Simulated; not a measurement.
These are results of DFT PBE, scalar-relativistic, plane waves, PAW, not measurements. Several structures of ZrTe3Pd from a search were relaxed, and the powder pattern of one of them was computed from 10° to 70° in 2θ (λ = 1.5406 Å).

Cu Kα1 powder pattern (kinematic, no thermal factors).
```tsv
2θ (°)	relative intensity
14.64	21
14.88	46
16.69	3
19.20	8
23.79	8
25.14	21
25.68	1
26.74	3
26.87	11
27.94	66
29.19	41
29.54	15
29.55	8
30.01	32
32.40	2
32.80	26
33.17	15
33.67	15
33.70	1
33.82	71
34.23	11
36.48	35
37.29	100
37.68	21
38.96	33
39.66	21
40.31	23
40.44	20
40.79	35
41.25	5
42.54	4
44.08	12
44.96	3
45.32	4
45.40	47
45.43	5
47.36	3
47.96	2
48.04	4
48.04	2
48.52	10
49.61	6
49.72	1
49.80	5
49.92	14
50.72	3
51.15	10
51.27	12
51.61	1
52.60	5
52.77	1
53.55	3
54.07	8
54.65	9
55.10	5
55.38	11
56.87	6
57.13	11
57.37	6
57.70	6
57.72	3
57.89	3
58.17	4
59.07	4
59.49	13
60.85	1
61.04	3
61.30	3
61.33	17
62.40	11
62.80	3
63.00	3
63.06	3
63.66	4
63.96	3
64.06	1
64.33	2
64.83	2
65.13	7
65.81	2
65.99	1
66.06	1
66.17	3
66.97	2
67.09	21
68.24	1
69.07	8
69.46	2
69.66	4
```

Problem. Which structure gives it?
A. Space group P2_1/m (No. 11), monoclinic, a = 6.253 Å, b = 3.992 Å, c = 10.986 Å, β = 104.9°. Around Zr lie 6 Te at 2.96–3.03 Å, 1 Pd at 2.98 Å and 2 Te at 3.27–3.37 Å; around Te on its first site lie 2 Pd at 2.69 Å, 2 Zr at 3.03 Å and 2 Te at 3.11–3.15 Å; Pd is surrounded by 3 Te at 2.69–2.73 Å, 2 Pd at 2.79 Å, 1 Zr at 2.98 Å and 2 Te at 3.04 Å; 2 more sites not described.
B. Space group R-3 (No. 148), trigonal, a = 7.088 Å, c = 19.001 Å. Zr has 6 Te at 2.87–2.92 Å and 1 Pd at 3.19 Å; Te is surrounded by 2 Pd at 2.77–2.81 Å and 2 Zr at 2.87–2.92 Å; around Pd lie 6 Te at 2.77–2.81 Å and 1 Zr at 3.19 Å.
C. Space group R-3c (No. 167), trigonal, a = 8.181 Å, c = 12.416 Å. Zr is surrounded by 3 Te at 3.02 Å, 2 Pd at 3.10 Å and 6 Te at 3.32 Å; around Te lie 2 Pd at 2.79 Å, 1 Zr at 3.02 Å, 4 Te at 3.32 Å and 2 Zr at 3.32 Å; Pd is surrounded by 6 Te at 2.79 Å and 2 Zr at 3.10 Å.
D. Space group P-3m1 (No. 164), trigonal, a = 4.054 Å, c = 18.873 Å. Around Zr lie 6 Te at 2.92–2.94 Å and 1 Pd at 3.32 Å; Te on its first site has 3 Pd at 2.70 Å; Pd on its first site is surrounded by 6 Te at 2.70 Å; 3 more sites not described.

Solution. A. Its strongest line, at 2θ = 37.29°, has d = λ/(2 sin θ) = 2.409 Å and is the (2 1 0) reflection of the conventional P2_1/m cell with a = 6.253 Å, b = 3.992 Å, c = 10.986 Å, β = 104.9°. The others have their strongest lines at 28.8° (R-3); 29.1° (P-3m1); 30.7° (R-3c). In energy it is the lowest of those shown.

These are computed cells and needn't be stable.

Run times: 4 of the runs behind this (PBE cell relaxation; inputs of 10 atoms) needed 3.4 to 18 min of wall time each, on one thread of Intel Xeon at 2.7 GHz. Launch command: `dft run input.yaml --threads 1 --pin off --max-ram 2560MiB --backend cpu --events-out ev --progress --plain --runs-dir out`. The hosts were shared, so the times are rough. The program was a development build.
